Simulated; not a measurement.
## Calculated quadrupolar parameters for BaTiO3 under strain

The cell is a structure deposited in the COD, relaxed with PBE at fixed cell and then changed (z compressed by 3 %, ions relaxed).

```
Ba Ti O
1.0
     3.98410    0.00000    0.00000
     0.00000    2.83705    2.76043
     0.00000   -2.83705    2.76043
Ba Ti O
1 1 3
Direct
  0.00000 0.00310 0.00310
  0.50000 0.51182 0.51182
  0.00000 0.49564 0.49564
  0.50000 0.49497 0.99069
  0.50000 0.99069 0.49497
```

Sites (sets of like atoms) are named by element and the number of their first atom in this list.

The numbers come from a DFT calculation (PBE, plane waves and PAW, scalar-relativistic, 420 eV cutoff, Γ-centred 8×8×8 k-points, Fermi–Dirac smearing 0.02 eV).

Conventions: |V_zz| ≥ |V_yy| ≥ |V_xx|, η = (V_xx − V_yy)/V_zz, C_Q = eQV_zz/h. ν_Q = 3|C_Q|/[2I(2I − 1)].

¹³⁵Ba: I = 3/2, Q = 153.0 mb; ⁴⁹Ti: I = 7/2, Q = 247.0 mb; 17O: I = 5/2, Q = -25.58 mb. Nuclear quadrupole moments: year-2017 set (Pyykkö).

```json
{"site": "Ba", "atoms (order as listed)": "1", "first shell": "12 O at 2.72–2.84 Å", "C_Q (MHz)": "-7.56", "η": "0.54", "ν_Q (MHz)": "3.78"}
{"site": "Ti", "atoms (order as listed)": "2", "first shell": "6 O at 1.90–2.06 Å", "C_Q (MHz)": "-7.55", "η": "0.18", "ν_Q (MHz)": "0.539"}
{"site": "O3", "atoms (order as listed)": "3", "first shell": "2 Ti at 1.99 Å, angle 175°; also 4 Ba at 2.72–2.84 Å", "C_Q (MHz)": "-1.68", "η": "0.00", "ν_Q (MHz)": "0.252"}
{"site": "O4", "atoms (order as listed)": "4, 5", "first shell": "2 Ti at 1.90–2.06 Å, angle 176°; also 4 Ba at 2.79–2.83 Å", "C_Q (MHz)": "-1.25", "η": "0.17", "ν_Q (MHz)": "0.187"}
```

At O3 V_zz points along the line of its two bonds (within 1°). At O4 V_zz points along the shorter of its two bonds, to Ti (within 3°).

Without spin–orbit coupling (the program notes it for Ba) the gradients can shift by some per cent, and by up to a factor of two, as the program warns. At this changed cell the PBE pressure is 8 GPa.

Timing: the run behind this (5 atoms in its input) took 51 s on one thread of Intel Xeon Platinum 8488C (Sapphire Rapids), with a peak memory of 0.58 GiB. Command: `dft run input.yaml --threads 1 --pin off --max-ram 3072MiB --backend cpu --events-out ev --progress --plain --runs-dir out`. The host was shared, and the program was a development build.
